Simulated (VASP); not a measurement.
Crystal: MgSnO2.

```xyz
4
Lattice="1.5184 0.8767 7.0639 -1.5184 0.8767 7.0639 0.0000 -1.7533 7.0639" Properties=species:S:1:pos:R:3 pbc="T T T"
Mg    0.0000    0.0000   10.5959
Sn    0.0000    0.0000    0.0000
O     0.0000    0.0000    5.5946
O     0.0000    0.0000   15.5971
```

The cell was built by a generator and needn't be a form met in nature.

```yaml
Program: VASP 6.6.1
Task: relaxation of cell and atoms
Functional: PBE
Potentials_or_basis: VASP PAW PBE potentials, release 64 (Mg, Sn_d, O)
Cutoff: 520 eV
k_mesh: 6 × 6 × 6
Occupations: gaussian, width 0.15 eV
Spin: no spin polarisation
```

At the start: pressure 5.4 GPa; volume 14.10 Å³/atom.

Q: How do energy, volume and symmetry change on relaxing?

A: Over 17 steps the energy falls by 895.1 meV/atom and the volume is 12.86 Å³/atom (-8.8 %); space group R-3m (No. 166, to 0.05 Å).

The path:
| step | energy change (eV) | largest force (eV/Å) | pressure (GPa) | volume (Å³) |
| --- | --- | --- | --- | --- |
| 1 | 0.0000 | 0.1054 | 5.39 | 56.42 |
| 2 | -0.7618 | 0.7993 | 0.51 | 60.05 |
| 3 | -1.0753 | 1.6003 | -3.91 | 62.91 |
| 4 | -1.1240 | 1.8764 | -5.67 | 63.91 |
| 5 | -1.8123 | 2.5741 | -4.29 | 59.98 |
| 6 | -0.6674 | 0.3394 | 16.76 | 45.44 |
| 7 | -1.7161 | 2.1241 | 1.14 | 53.97 |
| 8 | -2.2684 | 0.9774 | 0.65 | 52.62 |
| 9 | -2.3617 | 0.0562 | 0.55 | 51.74 |
| 10 | -2.9418 | 0.6866 | 2.15 | 51.48 |
| 11 | -2.8555 | 2.8781 | 7.91 | 49.04 |
| 12 | -3.1969 | 1.7075 | 3.69 | 50.68 |
| 13 | -3.5311 | 0.5221 | -4.11 | 53.72 |
| 14 | -3.5313 | 0.5567 | -4.01 | 53.61 |
| 15 | -3.5665 | 0.2044 | 3.42 | 50.46 |
| 16 | -3.5804 | 0.0850 | 0.28 | 51.50 |
| 17 | -3.5804 | 0.0731 | 0.44 | 51.46 |

Final structure:
```xyz
4
Lattice="1.6071 0.9279 5.7513 -1.6071 0.9279 5.7513 0.0000 -1.8557 5.7513" Properties=species:S:1:pos:R:3 pbc="T T T"
Mg    0.0000    0.0000    8.6270
Sn    0.0000    0.0000    0.0000
O     0.0000    0.0000    4.0041
O     0.0000    0.0000   13.2499
```

The PBE cell relaxation behind this (4 atoms in its input) took 9.9 min of wall time on one MPI rank of AMD EPYC 9R45 (Zen 5). Command: `mpirun -np 1 vasp_std > vasp.out`. The host was shared with other jobs.
